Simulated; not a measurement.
MgTe (rocksalt): a one-shot G0W0 calculation in a plane-wave code (G0W0@PBE with 390 empty bands, a screening cutoff of 220 eV and a 4×4×4 mesh). The geometry is the r2SCAN minimum.

The input:
```yaml
crystal:
  lattice:
    - [0.0, 2.9754044234, 2.9754044234]
    - [2.9754044234, 0.0, 2.9754044234]
    - [2.9754044234, 2.9754044234, 0.0]
  atoms:
    - { symbol: Mg, position: [0.0, 0.0, 0.0] }
    - { symbol: Te, position: [0.5, 0.5, 0.5] }
kpoints:
  mp_grid: { grid: [4, 4, 4] }
hamiltonian:
  xc: pbe
scf:
  occupations: { method: fixed }
gw:
  n_empty_bands: 390
  ecut_chi: 220
  qp_bands: [v2, c2]
  qp_kpoints: band_edges
  screening: { model: contour_deformation }
```

Command: `dft run input.yaml --threads 2 --pin off --max-ram 2211MiB --backend cpu --events-out ev --progress --plain --runs-dir out`. Wall time 90 s on 2 threads of Arm Neoverse V2, on a shared host, load about 0.2 per core; peak host memory 0.65 GiB.

The output, standing remarks left out:
```
Functional definition: PBE
Crystal: 2 atoms, lattice volume = 52.683 Å³
Basis set: ecut = 420 eV, 965 PW (Γ)
Bands: 17, of which v1, the nominal top of the filled ones, is band 13 counted from 1 (12 counted from 0)
Symmetry: 48 space group operations
Space group: Fm-3m (ITA 225)
k-points: 8 of 64
preconditioner: auto → none  [insulator: Δε(μ)=0.424 eV  ℏωp=14.5 eV]
SCF converged after 7 iterations
Free energy (F): -8905.296820 eV
Fermi energy:    7.687159 eV
--- Per-component energies (eV) ---
  E_band       = -600.674406
  E_kinetic    = 257.513912
  E_local      = -2792.718681
  E_nonlocal   = -214.404274
  E_hartree    = 1350.947553
  E_xc         = -153.832163
  E_vxc        = -142.365347
  E_paw        = -4956.101597
  E_vpaw       = -410.586617
  E_ewald      = -2396.701400
--- G₀W₀: contour deformation, 8 samples at zero and on the imaginary axis and 2 off it, 64 q-points, 390 empty bands' worth ---
    ik  band        ε_KS         Σx   Σc(E_QP)       V_xc       Z   E_QP_lin       E_QP  E_QP is
     0    12      7.6872   -15.9686     1.2173   -13.9337  0.7692     6.8597     6.8696  root
     0    13      7.6872   -15.9686     1.2173   -13.9337  0.7692     6.8597     6.8696  root
     0    14      9.8523    -8.4369    -4.2540   -12.8546  0.7853    10.0163    10.0160  root
     0    15     13.6968    -4.6267    -4.4526    -9.0873  0.7710    13.7048    13.7048  root
     1    12      7.4045   -15.7073     1.2803   -13.5975  0.7675     6.5642     6.5750  root
     1    13      7.4045   -15.7073     1.2803   -13.5975  0.7675     6.5642     6.5750  root
     1    14     11.1153    -6.7035    -4.2415   -11.0194  0.7818    11.1898    11.1897  root
     1    15     13.0515    -5.4613    -4.5327   -10.0615  0.7593    13.1191    13.1190  root
     2    12      7.1782   -15.5974     1.3615   -13.3913  0.7656     6.3217     6.3336  root
     2    13      7.1782   -15.5974     1.3615   -13.3913  0.7656     6.3217     6.3336  root
     2    14     10.8612    -6.0855    -4.1014   -10.2192  0.7861    10.8935    10.8935  root
     2    15     12.1207    -5.6704    -4.2706   -10.0198  0.7659    12.1997    12.1995  root
     3    12      6.6108   -15.2529     1.5436   -12.8649  0.7587     5.7532     5.7664  root
     3    13      6.6108   -15.2529     1.5436   -12.8649  0.7587     5.7532     5.7664  root
     3    14     10.2801    -6.6939    -4.0105   -10.7744  0.7737    10.3500    10.3499  root
     3    15     11.7320    -4.3533    -4.1096    -8.4131  0.7848    11.6823    11.6822  root
     4    12      5.4091   -14.5401     1.8731   -11.8419  0.7403     4.5682     4.5842  root
     4    13      6.4114   -15.1811     1.6094   -12.7224  0.7563     5.5473     5.5622  root
     4    14      9.8248    -6.4721    -3.8586   -10.3730  0.7796     9.8671     9.8671  root
     4    15     12.9571    -6.0078    -4.4012   -10.3992  0.7670    12.9474    12.9474  root
     5    12      5.2937   -14.5487     1.9873   -11.7244  0.7363     4.4387     4.4566  root
     5    13      7.1131   -15.4467     1.3382   -13.2738  0.7653     6.2672     6.2785  root
     5    14     11.0421    -5.8488    -4.1870   -10.0907  0.7732    11.0970    11.0969  root
     5    15     12.9500    -6.0109    -4.5698   -10.6698  0.7557    13.0392    13.0390  root
     6    12      5.8739   -15.1180     1.8387   -12.4195  0.7477     4.9966     5.0141  root
     6    13      5.8739   -15.1180     1.8387   -12.4195  0.7477     4.9966     5.0141  root
     6    14      8.1055    -6.9487    -3.4515   -10.4408  0.7824     8.1461     8.1461  root
     6    15     10.7811    -4.4961    -3.9031    -8.3254  0.7901    10.7074    10.7073  root
     7    12      4.4676   -14.5566     2.3662   -11.3395  0.7310     3.6002     3.6168  root
     7    13      4.9434   -14.0305     1.8629   -11.4054  0.7383     4.1733     4.1811  root
     7    14     10.9239    -8.3808    -3.9786   -12.3840  0.7640    10.9484    10.9484  root
     7    15     12.9512    -5.6919    -4.7203   -10.5146  0.7562    13.0539    13.0537  root
```

The points are ik 0 = (0, 0, 0) (Γ), ik 1 = (0, 0, 1/4), ik 2 = (0, 0, -1/2) (L), ik 3 = (0, 1/4, 1/4), ik 4 = (0, 1/4, -1/2), ik 5 = (0, 1/4, -1/4), ik 6 = (0, -1/2, -1/2) (X), ik 7 = (1/4, -1/2, -1/4) (W); band 13 is the last filled one.

G0W0 moves the gap on the mesh from 0.42 eV (PBE) to 1.28 eV (Γ to X). Renormalisation factors Z lie between 0.73 and 0.79. No extrapolation in bands, cutoff or mesh was made for G0W0.

No spin polarisation. The prototype was imposed, so other structures may be more stable.

No spin-orbit coupling is included; it can move band edges with weight on the heavy atoms by tenths of an eV.

For so narrow a gap this mesh doesn't settle the screening, and the bands and cutoff are finite.
